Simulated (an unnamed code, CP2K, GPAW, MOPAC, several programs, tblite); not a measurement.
# What each method gives for K2Se (antifluorite)

K2Se (antifluorite), relaxed with r2SCAN in the unnamed code, was computed with several methods. The symmetry is Fm-3m (No. 225, cubic); conventional cell a = 7.681 Å, 37.76 Å³ an atom. Around Se lie 8 K at 3.33 Å; around K lie 4 Se at 3.33 Å. The values are computed, spin-unpolarised, and not measurements.

Space group Fm-3m (No. 225). a = 7.681 Å, b = 7.681 Å, c = 7.681 Å, α = 90.00°, β = 90.00°, γ = 90.00°

| atom | site | symmetry | x | y | z |
| --- | --- | --- | --- | --- | --- |
| Se | 4a | m-3m | 0.0000 | 0.0000 | 0.0000 |
| K | 8c | -43m | 0.2500 | 0.7500 | 0.7500 |

Gaps and times are for a single point on this cell; volume and bulk modulus come from each method's own relaxation or energy curve at fixed shape. Times are rough, from shared hosts (Intel Xeon Platinum 8488C), and each method has its own mesh and cell size. GFN1-xTB (tblite): levels, charges or heat of formation failed a check of plausibility, so no values are given. A star marks a curve whose lowest point is an end point. PM6 (MOPAC), PM7 (MOPAC), GFN1-xTB (tblite), GFN2-xTB (tblite) treat a cluster of cells at its zone centre, which samples few k points: where these miss a band edge, the gap comes out too large for that reason alone. Gaps from k meshes are read at a limited set of points (mesh, symmetry points, PBE's band edges), so each method's own least gap may be somewhat smaller. xTB and the PM methods were fitted mostly to molecules, and can miss a solid's gap by electronvolts. Minimal bases can be far off for gaps. d marks a direct gap, i an indirect one (no mark: not told apart), a dash a value that wasn't computed or didn't pass its checks.

```
                              method              kind  gap (eV)  own volume (Å³/atom)  bulk modulus (GPa)  atoms computed  processor time
light PBE (260 eV and a coarse mesh)  light plane-wave    2.12 i                     –                   –               3          0.74 s
                                 PBE         semilocal    2.15 i                 38.70                  16               3             2 s
                         PM7 (MOPAC)    semi-empirical      7.72                     –                   –              96               –
                         PM6 (MOPAC)    semi-empirical      5.80                     –                   –              96               –
                              r2SCAN         semilocal    2.54 i                 37.76                  18               3           5.1 s
                   GFN1-xTB (tblite)     tight binding         –                     –                   –              96               –
                   GFN2-xTB (tblite)     tight binding      1.75                     –                   –              96               –
                      PBE/SZV (CP2K)       small basis    0.83 i                41.23*                 16*               3               –
              PBE/single zeta (GPAW)       small basis    1.55 d                     –                   –               3               –
                     PBE/DZVP (CP2K)       small basis    2.21 i                 39.08                  16               3               –
```

Against r2SCAN (2.54 eV) and with closed or daggered gaps left aside, the nearest gap at the points sampled is that of PBE/DZVP (CP2K) (-0.33 eV) and the farthest that of PM7 (MOPAC) (+5.18 eV). r2SCAN is only a yardstick of convenience: semilocal gaps usually lie below measured ones, which GLLB-SC and hybrids aim to mend.

Volumes against r2SCAN's: PBE +2.5 %, PBE/DZVP (CP2K) +3.5 %.

Runs without a result: GLLB-SC (GPAW) (single point).

The runs are scalar-relativistic, without spin-orbit coupling.
